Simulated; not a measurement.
Method: DFT PBE, scalar-relativistic, plane waves, PAW. Settings: cutoff 420 eV, Γ-centred meshes spaced at most about 0.3 Å⁻¹, and about 0.25 Å⁻¹ or finer for metals (2π included), Gaussian smearing. No spin polarisation.

All energies are static (0 K, no zero-point motion).

Compare these two cells of SrTa₂O₅, each relaxed at this level.

A.

Space group P4/mmm (No. 123). a = 3.962 Å, b = 3.962 Å, c = 7.308 Å, α = 90.00°, β = 90.00°, γ = 90.00°
| atom | site | symmetry | x | y | z |
| --- | --- | --- | --- | --- | --- |
| Sr | 1a | 4/mmm | 0.0000 | 0.0000 | 0.0000 |
| Ta | 2h | 4mm | 0.5000 | 0.5000 | 0.7115 |
| O | 1c | 4/mmm | 0.5000 | 0.5000 | 0.0000 |
| O | 4i | 2mm. | 0.0000 | 0.5000 | 0.7256 |

B.

Space group Cmmm (No. 65). a = 4.136 Å, b = 12.289 Å, c = 3.975 Å, α = 90.00°, β = 90.00°, γ = 90.00°
```
atom  site  symmetry       x       y       z
  Sr    2b       mmm  0.5000  0.0000  0.0000
  Ta    4j       m2m  0.5000  0.3343  0.5000
   O    4i       m2m  0.5000  0.3425  0.0000
   O    2d       mmm  0.0000  0.0000  0.5000
   O    4j       m2m  0.5000  0.1565  0.5000
```

Problem. Which form is favoured at zero pressure, and by what margin per atom?

Solution. B is lower, by 169 meV/atom. A has space group P4/mmm (No. 123), 14.3 Å³/atom and no gap on its mesh; B has space group Cmmm (No. 65), 12.6 Å³/atom and no gap. Counting O atoms around Sr and Ta (those within 1.25 times the shortest such distance or 1.15 times the sum of covalent radii, 1.27 where that leaves under three), A has Sr 12, Ta 5 and B has Sr 12, Ta 6. The denser one is the lower, and pressure would at first widen the difference. In A, around Sr lie 12 O at 2.80–2.82 Å and 8 Ta at 3.51 Å; Ta is surrounded by 4 O at 1.98 Å, 1 O at 2.11 Å, 1 Ta at 3.09 Å and 4 Sr at 3.51 Å; O on a site of symmetry 4/mmm is surrounded by 2 Ta at 2.11 Å, 4 Sr at 2.80 Å and 8 O at 2.82 Å; 1 more site not described. In B, Sr is surrounded by 12 O at 2.77–2.87 Å and 8 Ta at 3.52 Å; Ta is surrounded by 6 O at 1.99–2.18 Å, 2 Ta at 2.93 Å and 4 Sr at 3.52 Å; around O on a site of symmetry m2m lie 2 Ta at 1.99 Å, 6 O at 2.77–2.87 Å and 2 Sr at 2.83 Å; 2 more sites not described. Both come from invented guesses.

These runs have no spin–orbit coupling, which can matter for Ta. Cells relaxed within their symmetry can be saddle points.
